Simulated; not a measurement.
# Single run: Yb3PbO

Input:

```yaml
crystal:
  lattice:
    - [4.911274, 0.018238, -0.054936]
    - [0.018238, 4.80417, -0.105632]
    - [-0.054936, -0.105632, 4.875128]
  atoms:
    - { symbol: Pb, position: [0.999485, 0.989348, 0.985444] }
    - { symbol: O, position: [0.492517, 0.500869, 0.495823] }
    - { symbol: Yb, position: [0.009744, 0.503486, 0.500951] }
    - { symbol: Yb, position: [0.500666, 0.004775, 0.501822] }
    - { symbol: Yb, position: [0.498705, 0.496147, 0.992813] }
kpoints:
  mp_grid: { grid: [4, 4, 4], shift: [0.0, 0.0, 0.5] }
magnetization:
  spin_polarized: true
scf:
  occupations: { method: fermi_dirac, width: 0.3 }
  n_extra_bands: 0
  max_iter: 50
hamiltonian:
  pseudopotentials: { kind: paw }
  xc: pbe
  hubbard:
    projectors: all-electron-ortho-atomic
    sites: [{ species: Yb, l: f, u_eff: 3.57 }]
basis:
  ecutwfc: 420
output:
  forces: true
  stress: true
  eigenvalues: true
```

Launch command:

```bash
dft run input.yaml --threads 1 --pin off --max-ram 2560MiB --backend cpu --events-out ev --progress --plain --runs-dir out
```

Origin of the cell: a strained cell with displaced atoms, so it need not be a known compound.

Output:

```
Error: inconsistent input (scf.n_extra_bands, scf.occupations.method): n_bands = 46 leaves no empty band above the 46 bands per channel that the deck's 92 electrons occupy, and the occupations search for the Fermi level (a smearing at a finite width, or tetrahedra): a level found among occupied bands alone can fill a metal as an insulator; raise scf.n_extra_bands until at least […]
```

Question: What went wrong?

Answer: It holds too few bands: `scf.n_extra_bands` typed as 0; `scf.occupations` typed as { method: fermi_dirac, width: 0.3 }. The input was rejected before any iteration.

The run behind this (5 atoms in its input) lasted 0.13 s of wall time on one thread of Intel Xeon 6975P-C (Granite Rapids). The host was shared, and the program was a development build.
